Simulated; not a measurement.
Theory: DFT PBE, scalar-relativistic, plane waves, PAW. All cells share a 420 eV cutoff and Γ-centred k meshes spaced at most about 0.3 Å⁻¹ (about 0.25 or finer for metals, 2π included). No spin polarisation in the final relaxations.

All energies are static (0 K, no zero-point motion). All come from trial cells, and lower structures may exist.

Problem. Order these relaxed structures of LaPt2 by energy, lowest first, with the energy over the lowest of them.
A.

```
La Pt
1.0
    -2.72348    2.72348    2.64282
     2.72348   -2.72348    2.64282
     2.72348    2.72348   -2.64282
La Pt
1 2
Cartesian
  0.0000 0.0000 0.0000
  0.0000 2.7235 1.3214
  2.7235 0.0000 1.3214
```

B.

```
La Pt
1.0
     4.50796    0.00000    0.00000
    -2.25398    3.90401    0.00000
     0.00000    0.00000    3.97328
La Pt
1 2
Direct
  0.00000 0.00000 0.00000
  0.66667 0.33333 0.50000
  0.33333 0.66667 0.50000
```

Solution. B (0 meV/atom), A (242 meV/atom). Forms: B AlB2 type, P6/mmm; A I4/mmm. Counting all near atoms (those within 1.25 times the shortest distance at each site; a plus sign parts nearer from farther groups): B has La 12+2, Pt 3; A has La 8, Pt 2+4.

These runs have no spin–orbit coupling, which can matter for Pt. A magnetic state wasn't ruled out in cells without spin, among them P6/mmm. Cells relaxed within their symmetry can be saddle points. The part of the Crystallography Open Database at hand lists LaPt2 in space group No. 227, which no cell shown has. Some types were kept out of the candidates beforehand, so the set may lack a known form.

Cost: of two of the runs behind this (PBE cell relaxation; inputs of 3 atoms), the shorter took 30 s of wall time and the longer 58 s, on one thread of Intel Xeon 6975P-C (Granite Rapids). Launch command: `dft run input.yaml --threads 1 --pin off --max-ram 2560MiB --backend cpu --events-out ev --progress --plain --runs-dir out`. The hosts were shared, and the program was a development build.
